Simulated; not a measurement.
# B chain started as a dimerised line: one chain at several levels of theory

How many channels does the B chain started as a dimerised line carry, and how sure is the answer?

Calculated with an electronic-structure code; DFT PBE, plane waves, PAW; relaxation of a chain's period, in the first sound run; inputs show where later runs differ.

## (1) The starting structure

The cell holds 2 atoms: 2 B. Its edges and angles: a = 7.500 Å, b = 7.500 Å, c = 3.192 Å, α = 90.0°, β = 90.0°, γ = 90.0°. Vacuum lies along a and b. The structure's axis is c.

## (2) The relaxed wire, level PBE, cutoff 420 eV

Band widths follow the bond lengths, so the chain is relaxed first. The atoms and the third cell vector are free; the box across stays fixed as vacuum. Moments are seeded so that a magnetic state can form if it lies lower. A Fermi-Dirac smearing is set since the result may be a metal. The pressure printed is a third of the stress's trace over the whole box, vacuum included; only the stress along the axis is relaxed.

Contents of input.yaml:

```yaml
crystal:
  lattice:
    - [7.5, 0.0, 0.0]
    - [0.0, 7.5, 0.0]
    - [0.0, 0.0, 3.192]
  atoms:
    - { symbol: B, position: [0.5, 0.5, 0.0], spin: 0.3 }
    - { symbol: B, position: [0.5, 0.5, 0.45], spin: 0.3 }
magnetization:
  spin_polarized: true
kpoints:
  mp_grid: { grid: [1, 1, 26] }
scf:
  occupations: { method: fermi_dirac, width: 0.05 }
hamiltonian:
  xc: pbe
relax:
  cell: { fix: [a, b, alpha, beta, gamma] }
  max_steps: 60
```

Launch:

```bash
$ dft run input.yaml --threads 4 --pin off --max-ram 8192MiB --backend cpu --events-out ev --progress --plain --runs-dir out
```

Numbers of over 12 decimals in the logs are rounded to 6 here.

Log:

```text
Engine: dft, aarch64-unknown-linux-gnu
Pseudopotentials: kind: paw
Pseudopotential: B, paw, valence charge 3, recommended cutoff 420 eV (normal), B.paw
Functional definition: PBE
  parameter kappa = 0.804
  parameter beta = 0.066725
  exchange = pbe_x(kappa = kappa, mu = beta*pi^2/3)
  correlation = pbe_c(beta = beta)
Crystal: 2 atoms, lattice volume = 179.550 Å³
Basis set: ecut = 420 eV, 3547 PW (Γ), exchange–correlation on 108×108×48 points (8 copies of the dense FFT grid, shifted against one another)
Bands: 8, of which v1, the nominal top of the filled ones, is band 3 counted from 1 (2 counted from 0)
Symmetry: 16 space group operations
Space group: P4/mmm (ITA 123), of the structure as read, at distance tolerance 5.6e-5 Å
Magnetic group: BNS 123.339 (UNI 999), of the structure as read, at distance tolerance 5.6e-5 Å
k-points: 14 of 26
Non-local potential: B, projectors of the file, l = 0: 2, l = 1: 2, l = 2: 1
PAW form: soft (Blöchl's): semilocal exchange-correlation on the pseudo side does not see the compensation charge
PAW one-centre angular grid: B, 110 points (default); XC on 64 Gauss nodes
Initial density: superposition of atomic densities (neutral atoms: chi_scale 0, normalization atom)
Starting moments: Σ|m| = 0.6 μB on 2 of 2 sites
Initial wavefunctions: pseudopotential atomic-orbital guess
Functional: x = pbe(κ = 0.804, μ = 0.219515), c = pbe(β = 0.066725)
SCF iter   1: F=—  HF=-309.129712 eV  |F-HF|=—  |Δ(HF+E_count)|=         —  Δρ=2.33e-2 (↑1.95e-2 ↓2.33e-2)  dr2=3.30e0  dr2_m=1.56e-2  M=0.276 μB ∫|m|=0.276 μB  β_m=0.30  ethr=3.10e-3  ⟨swp⟩=4.9  Hψ=1691  notcnv=0
preconditioner: auto → none  [insulator: Δε(μ)=0.174 eV  Ē_g=10.705 eV  σ=0.050 eV  W_gap=0.70  n_scr=8 (ndim 8)  ℏωp=6.8 eV  f_vac=0.590  D(μ)=1.08/eV (n_scr^D=4)  ε∞_Penn≈1.4]
SCF iter   2: F=—  HF=-308.164366 eV  |F-HF|=—  |Δ(HF+E_count)|=   9.65e-1  Δρ=1.43e-2 (↑1.14e-2 ↓1.43e-2)  dr2=1.04e0  dr2_m=1.06e-2  M=0.244 μB ∫|m|=0.244 μB  β_m=0.30  ethr=3.10e-3  ⟨swp⟩=2.3  Hψ=672  notcnv=0  defer=8
SCF iter   3: F=—  HF=-307.771651 eV  |F-HF|=—  |Δ(HF+E_count)|=   3.93e-1  Δρ=3.38e-3 (↑3.38e-3 ↓2.96e-3)  dr2=2.61e-2  dr2_m=7.41e-3  M=0.204 μB ∫|m|=0.204 μB  β_m=0.30  ethr=3.10e-3  ⟨swp⟩=3.8  Hψ=548  notcnv=0  defer=14
SCF iter   4: F=—  HF=-307.773883 eV  |F-HF|=—  |Δ(HF+E_count)|=   2.23e-3  Δρ=2.23e-3 (↑1.64e-3 ↓2.23e-3)  dr2=4.30e-3  dr2_m=4.71e-3  M=0.172 μB ∫|m|=0.172 μB  β_m=0.30  ethr=4.35e-4  ⟨swp⟩=3.4  Hψ=582  notcnv=0  defer=10
SCF iter   5: F=—  HF=-307.776326 eV  |F-HF|=—  |Δ(HF+E_count)|=   2.44e-3  Δρ=1.43e-3 (↑1.43e-3 ↓1.39e-3)  dr2=3.97e-5  dr2_m=3.27e-3  M=0.142 μB ∫|m|=0.143 μB  β_m=0.30  ethr=7.16e-5  ⟨swp⟩=2.6  Hψ=389  notcnv=0  defer=10
SCF iter   6: F=—  HF=-307.778807 eV  |F-HF|=—  |Δ(HF+E_count)|=   2.48e-3  Δρ=1.21e-3 (↑1.18e-3 ↓1.21e-3)  dr2=1.00e-5  dr2_m=2.34e-3  M=0.115 μB ∫|m|=0.117 μB  β_m=0.30  ethr=6.61e-7  ⟨swp⟩=2.0  Hψ=302  notcnv=0  defer=10
SCF iter   7: F=—  HF=-307.780682 eV  |F-HF|=—  |Δ(HF+E_count)|=   1.87e-3  Δρ=1.02e-3 (↑1.02e-3 ↓1.01e-3)  dr2=6.21e-7  dr2_m=1.70e-3  M=0.093 μB ∫|m|=0.095 μB  β_m=0.30  ethr=1.67e-7  ⟨swp⟩=2.0  Hψ=305  notcnv=0  defer=10
SCF iter   8: F=—  HF=-307.782117 eV  |F-HF|=—  |Δ(HF+E_count)|=   1.43e-3  Δρ=8.65e-4 (↑8.59e-4 ↓8.65e-4)  dr2=3.54e-7  dr2_m=1.22e-3  M=0.075 μB ∫|m|=0.076 μB  β_m=0.30  ethr=1.03e-8  ⟨swp⟩=3.5  Hψ=401  notcnv=0  defer=10
Mixer restart at iter 8: flushing history
spin-set hold released at iteration 8 (site moments contracting): the magnetisation degrees of freedom join the quasi-Newton model from the next iteration; the mixer history was flushed
SCF iter   9: F=—  HF=-307.783194 eV  |F-HF|=—  |Δ(HF+E_count)|=   1.08e-3  Δρ=7.28e-4 (↑7.26e-4 ↓7.28e-4)  dr2=4.33e-8  dr2_m=8.70e-4  M=0.060 μB ∫|m|=0.062 μB  β_m=0.41  ethr=5.90e-9  ⟨swp⟩=3.0  Hψ=394  notcnv=0  defer=10
SCF iter  10: F=—  HF=-307.785557 eV  |F-HF|=—  |Δ(HF+E_count)|=   2.36e-3  Δρ=2.38e-4 (↑2.35e-4 ↓2.38e-4)  dr2=1.05e-7  dr2_m=9.21e-5  M=0.018 μB ∫|m|=0.019 μB  β_m=0.71  ethr=7.21e-10  ⟨swp⟩=4.5  Hψ=503  notcnv=0  defer=10
SCF iter  11: F=—  HF=-307.785877 eV  |F-HF|=—  |Δ(HF+E_count)|=   3.20e-4  Δρ=3.39e-5 (↑3.39e-5 ↓3.33e-5)  dr2=8.11e-8  dr2_m=1.85e-6  M=0.003 μB ∫|m|=0.003 μB  β_m=0.78  ethr=7.21e-10  ⟨swp⟩=4.0  Hψ=472  notcnv=0  defer=10
SCF iter  12: F=—  HF=-307.785883 eV  |F-HF|=—  |Δ(HF+E_count)|=   6.65e-6  Δρ=4.26e-6 (↑3.80e-6 ↓4.26e-6)  dr2=1.29e-8  dr2_m=2.49e-8  M=0.000 μB ∫|m|=0.000 μB  β_m=0.72  ethr=7.21e-10  ⟨swp⟩=5.5  Hψ=686  notcnv=0
SCF iter  13: F=—  HF=-307.785883 eV  |F-HF|=—  |Δ(HF+E_count)|=   7.77e-8  Δρ=8.19e-7 (↑8.19e-7 ↓8.13e-7)  dr2=2.75e-11  dr2_m=1.09e-9  M=0.000 μB ∫|m|=0.000 μB  β_m=0.84  ethr=2.16e-10  ⟨swp⟩=4.0  Hψ=561  notcnv=0
SCF iter  14: F=—  HF=-307.785883 eV  |F-HF|=—  |Δ(HF+E_count)|=   3.16e-9  Δρ=2.70e-7 (↑2.70e-7 ↓2.60e-7)  dr2=1.20e-12  dr2_m=1.16e-10  M=-0.000 μB ∫|m|=0.000 μB  β_m=0.92  ethr=1.00e-12  ⟨swp⟩=3.1  Hψ=507  notcnv=0
SCF iter  15: F=-307.785883 eV  HF=-307.785883 eV  |F-HF|=1.42e-12  |Δ(HF+E_count)|=  3.50e-10  Δρ=2.25e-8 (↑2.25e-8 ↓2.21e-8)  dr2=3.39e-15  dr2_m=8.18e-13  M=-0.000 μB ∫|m|=0.000 μB  ethr=1.00e-12  ⟨swp⟩=2.8  Hψ=438  notcnv=0
WARN: the starting moments were not kept: the SCF closed with an absolute magnetisation of 1.5e-6 μB, where they sum to 0.6 μB in size (2 sites). That is at most 0.1 of that sum. Measured as dr2_m measures the in/out step, that magnetisation stands 3.0e-13 eV from none, at or under the dr2_threshold of 1.0e-7 eV: it is no larger than a step whose dr2_m would equal this threshold. The system may hold no moment; this S [...]
SCF 1 converged in 15 iterations: F = -307.785883 eV  dr2 = 3.39e-15
  greatest PAW one-centre occupation: 0.589 electrons in one spin orbital (limit 2), on the B atom at site 1 (counted from 0), in its partial waves of l = 0
relax step   1: F+E_penalty+E_count = -307.78588344 eV  Δ(F+E_penalty+E_count) = +0.000e0 eV  max|allowed force component| = 8.189e0 eV/Å  Δτ_max = 0.0000 Å  P = -0.148 GPa  Ω = 179.550 Å³  fix = [a, b, alpha, beta, gamma]  reactions: a +0.059, b +0.059 GPa  (15 SCF iters, dr2 threshold 1.00e-7 eV, accepted)
Crystal: 2 atoms, lattice volume = 174.186 Å³
Basis set: ecut = 420 eV, 3427 PW (Γ), exchange–correlation on 108×108×48 points (8 copies of the dense FFT grid, shifted against one another)
Initial density: handed on by an earlier stage of this run
Starting moments: Σ|m| = 0.6 μB on 2 of 2 sites; this step starts from the density that it was given
Initial wavefunctions: those handed on with the density
[...]
preconditioner: auto → none  [insulator: Δε(μ)=0.289 eV  Ē_g=9.520 eV  σ=0.050 eV  W_gap=0.90  n_scr=8 (ndim 8)  ℏωp=6.9 eV  f_vac=0.648  D(μ)=0.60/eV (n_scr^D=0)  ε∞_Penn≈1.5]
SCF iter   2: F=—  HF=-308.475620 eV  |F-HF|=—  |Δ(HF+E_count)|=   1.73e-3  Δρ=8.15e-4 (↑7.01e-4 ↓8.15e-4)  dr2=2.48e-3  dr2_m=1.12e-5  M=0.001 μB ∫|m|=0.001 μB  β_m=0.52  ethr=1.15e-4  ⟨swp⟩=1.1  Hψ=228  notcnv=0
SCF iter   3: F=—  HF=-308.475007 eV  |F-HF|=—  |Δ(HF+E_count)|=   6.13e-4  Δρ=8.67e-5 (↑8.67e-5 ↓8.11e-5)  dr2=2.24e-5  dr2_m=8.32e-7  M=0.000 μB ∫|m|=0.000 μB  β_m=0.72  ethr=4.13e-5  ⟨swp⟩=2.4  Hψ=294  notcnv=0
SCF iter   4: F=—  HF=-308.475012 eV  |F-HF|=—  |Δ(HF+E_count)|=   4.95e-6  Δρ=2.93e-5 (↑2.35e-5 ↓2.93e-5)  dr2=3.45e-6  dr2_m=3.20e-8  M=0.000 μB ∫|m|=0.000 μB  β_m=0.67  ethr=3.74e-7  ⟨swp⟩=2.3  Hψ=311  notcnv=0
iter 5 did not close the SCF: its close was put off for a magnetic moment that had not settled (scf_convergence_deferred on its scf_iter line)
SCF iter   5: F=-308.475011 eV  HF=-308.475011 eV  |F-HF|=2.74e-8  |Δ(HF+E_count)|=   1.18e-6  Δρ=3.74e-6 (↑2.52e-6 ↓3.74e-6)  dr2=5.47e-8  dr2_m=2.03e-9  M=0.000 μB ∫|m|=0.000 μB  β_m=0.73  ethr=3.33e-9  ⟨swp⟩=3.5  Hψ=831  notcnv=0
iter 6 did not close the SCF: its close was put off for a magnetic moment that had not settled (scf_convergence_deferred on its scf_iter line)
SCF iter   6: F=-308.475011 eV  HF=-308.475011 eV  |F-HF|=9.55e-10  |Δ(HF+E_count)|=   1.57e-8  Δρ=5.97e-7 (↑5.61e-7 ↓5.97e-7)  dr2=3.32e-10  dr2_m=2.93e-10  M=0.000 μB ∫|m|=0.000 μB  β_m=0.87  ethr=9.11e-10  ⟨swp⟩=2.0  Hψ=711  notcnv=0
SCF iter   7: F=-308.475011 eV  HF=-308.475011 eV  |F-HF|=1.44e-11  |Δ(HF+E_count)|=   1.13e-9  Δρ=7.06e-8 (↑6.33e-8 ↓7.06e-8)  dr2=1.27e-12  dr2_m=6.76e-12  M=0.000 μB ∫|m|=0.000 μB  ethr=5.54e-12  ⟨swp⟩=1.0  Hψ=648  notcnv=0
the starting moments were not kept: the SCF closed with an absolute magnetisation of 3.1e-6 μB, where they sum to 0.6 μB in size (2 sites). That is at most 0.1 of that sum. Measured as dr2_m measures the in/out step, that magnetisation stands 1.3e-12 eV from none, at or under the dr2_threshold of 2.0e-7 eV: it is no larger than a step whose dr2_m would equal this threshold.
SCF 3 converged in 7 iterations: F = -308.475011 eV  dr2 = 1.27e-12
  greatest PAW one-centre occupation: 0.601 electrons in one spin orbital (limit 2), on the B atom at site 1 (counted from 0), in its partial waves of l = 0
relax step   3: F+E_penalty+E_count = -308.47501084 eV  Δ(F+E_penalty+E_count) = -3.012e-2 eV  max|allowed force component| = 1.289e-1 eV/Å  Δτ_max = 0.0182 Å  P = +0.310 GPa  Ω = 173.261 Å³  energy of the carried Pulay correction = +8.729e-4 eV  fix = [a, b, alpha, beta, gamma]  reactions: a +0.065, b +0.065 GPa  (7 SCF iters, dr2 threshold 2.00e-7 eV, accepted)
[...]
relax step   4: F+E_penalty+E_count = -308.47755504 eV  Δ(F+E_penalty+E_count) = -2.544e-3 eV  max|allowed force component| = 4.005e-5 eV/Å  Δτ_max = 0.0011 Å  P = +0.047 GPa  Ω = 174.274 Å³  energy of the carried Pulay correction = +7.302e-4 eV  fix = [a, b, alpha, beta, gamma]  reactions: a +0.065, b +0.065 GPa  (7 SCF iters, dr2 threshold 2.00e-7 eV, accepted)
Initial wavefunctions: pseudopotential atomic-orbital guess (no wavefunctions were taken with the density)
iter 1 solved again at ethr=2.46e-8 eV; its pass at ethr=3.10e-3 eV (dr2=1.47e-6 eV) is discarded
SCF iter   1: F=—  HF=-308.476891 eV  |F-HF|=—  |Δ(HF+E_count)|=         —  Δρ=1.90e-5 (↑1.90e-5 ↓1.90e-5)  dr2=2.38e-7  dr2_m=1.37e-12  M=-0.000 μB ∫|m|=0.000 μB  β_m=0.30  ethr=2.46e-8  ⟨swp⟩=3.8  Hψ=2357  notcnv=0
preconditioner: auto → none  [insulator: Δε(μ)=0.288 eV  Ē_g=9.455 eV  σ=0.050 eV  W_gap=0.89  n_scr=8 (ndim 8)  ℏωp=6.9 eV  f_vac=0.648  D(μ)=0.62/eV (n_scr^D=0)  ε∞_Penn≈1.5]
SCF iter   2: F=—  HF=-308.476891 eV  |F-HF|=—  |Δ(HF+E_count)|=   3.31e-7  Δρ=1.34e-5 (↑1.34e-5 ↓1.34e-5)  dr2=1.18e-7  dr2_m=1.16e-12  M=-0.000 μB ∫|m|=0.000 μB  β_m=0.65  ethr=3.97e-9  ⟨swp⟩=1.0  Hψ=224  notcnv=0
SCF iter   3: F=—  HF=-308.476892 eV  |F-HF|=—  |Δ(HF+E_count)|=   6.82e-7  Δρ=1.76e-7 (↑1.76e-7 ↓1.73e-7)  dr2=4.16e-11  dr2_m=7.02e-14  M=-0.000 μB ∫|m|=0.000 μB  β_m=0.67  ethr=1.97e-9  ⟨swp⟩=2.0  Hψ=308  notcnv=0
SCF iter   4: F=-308.476892 eV  HF=-308.476892 eV  |F-HF|=7.50e-12  |Δ(HF+E_count)|=   1.03e-9  Δρ=4.56e-8 (↑4.56e-8 ↓4.48e-8)  dr2=3.03e-12  dr2_m=1.45e-14  M=-0.000 μB ∫|m|=0.000 μB  ethr=1.00e-12  ⟨swp⟩=6.0  Hψ=739  notcnv=0
the starting moments were not kept: the SCF closed with an absolute magnetisation of 1.5e-7 μB, where they sum to 0.6 μB in size (2 sites). That is at most 0.1 of that sum. Measured as dr2_m measures the in/out step, that magnetisation stands 2.9e-15 eV from none, at or under the dr2_threshold of 2.0e-11 eV: it is no larger than a step whose dr2_m would equal this threshold.
SCF 5 converged in 4 iterations: F = -308.476892 eV  dr2 = 3.03e-12
relax step   5: F+E_penalty+E_count = -308.47689200 eV  Δ(F+E_penalty+E_count) = +6.630e-4 eV  max|allowed force component| = 4.075e-5 eV/Å  Δτ_max = 0.0000 Å  P = +0.041 GPa  Ω = 174.274 Å³  fix = [a, b, alpha, beta, gamma]  reactions: a +0.061, b +0.061 GPa  stress off target by 2.16e-3 GPa on what of the cell is left free  SCF on the basis re-selected at this cell (its energy is not comparable with the rows above)  (4 SCF iters)
basis re-selected at this cell: Δ(F+E_penalty+E_count) = +6.630e-4 eV, ΔP = -0.005 GPa vs the last step (what re-selecting the basis moved, of the pressure what is left beyond the Pulay correction that the steps carried, after the strain that the cell walked since its last selection, with what the two solves' SCF thresholds leave and, on support functions, any second-order correction that the steps lacked; it is no m [...]
SCF converged after 4 iterations
Magnetization: -0.0000 μB (3.0000 up, 3.0000 down)
Absolute magnetization: 0.0000 μB (∫|ρ↑−ρ↓|, with the PAW one-centre terms)
Spin contamination: 0.0000 ħ² per cell (⟨S²⟩ above its minimum at these occupations)
Per-site moments (μB) at R_I (Å): [(-1.1764169713734952e-8, 0.639005), (-1.1764169714784689e-8, 0.639005)]
Free energy (F): -308.476892 eV
Harris-Foulkes:  -308.476892 eV  (|F-HF|=7.50e-12)
Internal energy: -308.470428 eV  (E = F + TS)
E sigma→0 (E₀):  -308.473660 eV
Entropy (-TS):   -0.006464 eV (-3.232 meV/atom)
Fermi energy:    -4.521007 eV
--- Per-component energies (eV) ---
  E_band       = -50.846119
  E_kinetic    = 87.513158
  E_local      = -372.697243  (includes V_loc(G=0)·N_el)
  E_nonlocal   = 27.144175
  E_hartree    = 141.093368
  E_xc         = -59.307555
  E_vxc        = -69.368118  (∫ρ·V_xc dr)
  E_paw        = -157.441567  (= ΣΔE_a)
  E_vpaw       = -5.624829  (= ΣTr[D̂ρ^β])
  E_aug_tail   = -0.000005  (compensation charges beyond the density's cutoff)
  E_ewald      = 25.225241
  E_smearing   = -0.006464  (= −TS)
  E_closure    = -0.000000  (closes the sum)
  Σ components = -308.476892   (vs F -308.476892, Δ=0.00e0)
--- Forces (eV/Å), atoms counted from 1 ---
  atom   1  B      0.00000000     0.00000000     0.00004075
  atom   2  B      0.00000000     0.00000000    -0.00004075
  max |Σ_I F_I| component: 6.78e-21 eV/Å
--- Stress (GPa, compression-positive) ---
        0.061141       0.000000       0.000000
        0.000000       0.061141       0.000000
        0.000000       0.000000       0.002164
  P = ⅓ Tr σ = 0.0415 GPa (0.415 kbar)
--- Relaxed structure (4 steps of the walk, 4 accepted, 1 SCFs on fresh bases) ---
  F+E_penalty+E_count = -308.47689200 eV   max|allowed force component| = 4.075e-5 eV/Å   (the final SCF, on the basis selected at the relaxed cell)
  cell:  # Å, volume = 174.2742 Å³
    - [7.5, 0.0, 0.0]
    - [0.0, 7.5, 0.0]
    - [0.0, 0.0, 3.098208]
  atoms:
    - { symbol: B, position: [0.5, 0.5, -0.025000] }
    - { symbol: B, position: [0.5, 0.5, 0.475000] }
```

Run time: 5 s. Hardware: 4 threads of Arm Neoverse V2, shared host; peak memory 0.39 GiB; 18 s of CPU time.

The steps of the relaxation:

```
step  energy less that of the first step (eV)  largest force component (eV/Å)  pressure (GPa)  volume (Å³)
   1                                   0.0000                          8.1890           -0.15       179.55
   2                                  -0.6590                          1.9740            0.12       174.19
   3                                  -0.6891                          0.1289            0.31       173.26
   4                                  -0.6917                          0.0000            0.05       174.27
  5*                                  -0.6910                          0.0000            0.04       174.27
```

Relaxation steps marked * repeat the geometry before them on a plane-wave basis chosen anew for their cell, so energy and pressure can jump there.

Forces are held to the 16 operations that the run works with; a distortion that breaks them can't arise in this run.

```
cell as run  before  after  change
      c (Å)   3.192  3.098  -2.9 %
```

The atoms that moved most (Å, along periodic axes as changes of fractional coordinates times the final cell, across vacuum about the mean position):

```
atom     dx     dy      dz  length
  B1  0.000  0.000  -0.077   0.077
  B2  0.000  0.000   0.077   0.077
```

Final coordinates:

```
B
1.0
     7.50000    0.00000    0.00000
     0.00000    7.50000    0.00000
     0.00000    0.00000    3.09821
B
2
Direct
  0.50000 0.50000 0.97500
  0.50000 0.50000 0.47500
```

This step gave:

```
energy at zero smearing    : -308.4737 eV
cell length along the wire : 3.098 Å
```

The cell's length comes to 3.098 Å with no moment. The two atoms stand evenly on a line, so the true period is half of it.

[end of part 1 of 4]

[Logs are printed without paths, hosts, clocks, repeated set-up lines and the standing remarks that a program may print on its own settings, such as how far it seeks lower states.]

[Hosts, paths, dates, database ids (printed as entryN), source tags and the programs' standing remarks are cut or masked in the printed files.]
